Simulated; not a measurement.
A relaxed cell of Lu2Se3 is given with its symmetry left out. The cell was found from a structure generator's guess, not taken from experiment.

Computed with DFT PBE, scalar-relativistic, plane waves, PAW. Cutoff 420 eV, Γ-centred mesh, Gaussian smearing, no spin polarisation.

```
CELL_PARAMETERS angstrom
7.36672 0.00000 0.00000
-3.68336 6.37977 0.00000
0.00000 0.00000 3.66208
ATOMIC_POSITIONS crystal
Lu 0.33333 0.66667 0.00000
Lu 0.66667 0.33333 0.00000
Se 0.50000 0.00000 0.50000
Se 0.00000 0.50000 0.50000
Se 0.50000 0.50000 0.50000
```

Formation energies are uncorrected and refer to the elements' standard structures at the same level.

Q: Find its symmetry and describe it.

A: P6/mmm (No. 191). Conventional cell: a = 7.367 Å, c = 3.662 Å. Lu has 6 Se at 2.81 Å; Se has 4 Lu at 2.81 Å and 6 Se at 3.66–3.68 Å.

Q: How far does it lie from the elements in energy?

A: −1.61 eV/atom.

Q: Is it a metal?

A: There is no gap on the 6×6×10 mesh, but valence and conduction bands overlap by only 0.06 eV, so at this level it is a semimetal.

The last run used a 6×6×10 mesh (in the run's order of axes) for its 5-atom cell and Gaussian smearing of 0.10 eV. The zero gap may come from the functional, which often closes small gaps. The reference form of Se is held partly by dispersion forces, which this level lacks. A structure relaxed within its symmetry needn't be a true minimum. Another cell of Lu2Se3 relaxed alike, in R-3m, lies 133 meV/atom lower, so this cell isn't the stable form at this level.

Wall times with 5 atoms in the input, where recorded: PBE single point, 13 s; PBE cell relaxation (4 runs), 13 s to 10 min each. They ran on one thread of Intel Xeon Platinum 8375C (Ice Lake). Launch command: `dft run input.yaml --threads 1 --pin off --max-ram 2560MiB --backend cpu --events-out ev --progress --plain --runs-dir out`. This isn't a like-for-like benchmark. The hosts were shared with other jobs. The program was a development build.
